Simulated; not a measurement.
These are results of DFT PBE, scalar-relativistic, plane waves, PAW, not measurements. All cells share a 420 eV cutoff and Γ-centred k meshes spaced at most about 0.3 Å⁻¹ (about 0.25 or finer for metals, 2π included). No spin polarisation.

Each guess is relaxed in cell and atoms at zero pressure, on a coarse mesh first where it starts far from rest and then on a converged one. The steps can't lower the symmetry of the start, but it can rise. Energies are static (0 K, no zero-point motion).

Two unrelaxed guesses for InGaP2:

A.

```
CELL_PARAMETERS angstrom
5.36663 0.00000 0.00000
0.00000 5.51547 0.00000
0.00000 0.00000 2.74991
ATOMIC_POSITIONS crystal
In 0.00000 0.00000 0.17434
Ga 0.50000 0.00000 0.81439
P 0.00000 0.70285 0.61192
P 0.00000 0.29715 0.61192
```

B.

```
CELL_PARAMETERS angstrom
-2.03633 2.97332 3.49504
2.03633 -2.97332 3.49504
2.03633 2.97332 -3.49504
ATOMIC_POSITIONS crystal
In 0.00000 0.50000 0.50000
Ga 0.50000 0.50000 0.00000
P 0.63674 0.13674 0.50000
P 0.36326 0.86326 0.50000
```

Problem. Where do they end, and which end is lower?

Solution. B ends lower, by 67 meV/atom. A: Pmm2 at 20.3 Å³/atom → Pmmm at 28.2 Å³/atom; B: Immm at 21.2 Å³/atom → Immm at 26.7 Å³/atom. Counting P atoms around Ga and In (those within 1.25 times the shortest such distance or 1.15 times the sum of covalent radii; the shortest distance is added where it is long for a bond), the end of A has In 4 from 3.0 Å, Ga 4 from 3.6 Å and the end of B has In 2, Ga 4. The end of A and the end of B both hold P–P pairs. End of A. Conventional cell: a = 3.128 Å, b = 5.083 Å, c = 7.090 Å. In is surrounded by 4 P at 2.97 Å, 4 Ga at 2.98 Å and 2 In at 3.13 Å; around Ga lie 4 In at 2.98 Å, 2 Ga at 3.13 Å and 4 P at 3.58 Å; P is surrounded by 1 P at 2.03 Å, 2 In at 2.97 Å, 2 P at 3.13 Å and 2 Ga at 3.58 Å. End of B. Conventional cell: a = 4.704 Å, b = 5.713 Å, c = 7.935 Å. In is surrounded by 2 Ga at 2.86 Å and 2 P at 2.90 Å; Ga is surrounded by 4 P at 2.58 Å and 2 In at 2.86 Å; P is surrounded by 1 P at 2.14 Å, 2 Ga at 2.58 Å and 1 In at 2.90 Å.

Ends held by symmetry can be saddle points. Neither end is the lowest form computed: that has In and Ga ordered on zinc blende sites, space group P-4m2 (No. 115) and lies 0.76 eV/atom below the better end. Even the lowest of the cells shown lies +0.44 eV/atom against the elements. Some structure types and database cells were kept out of the candidates from the start, so a known form may be missing.
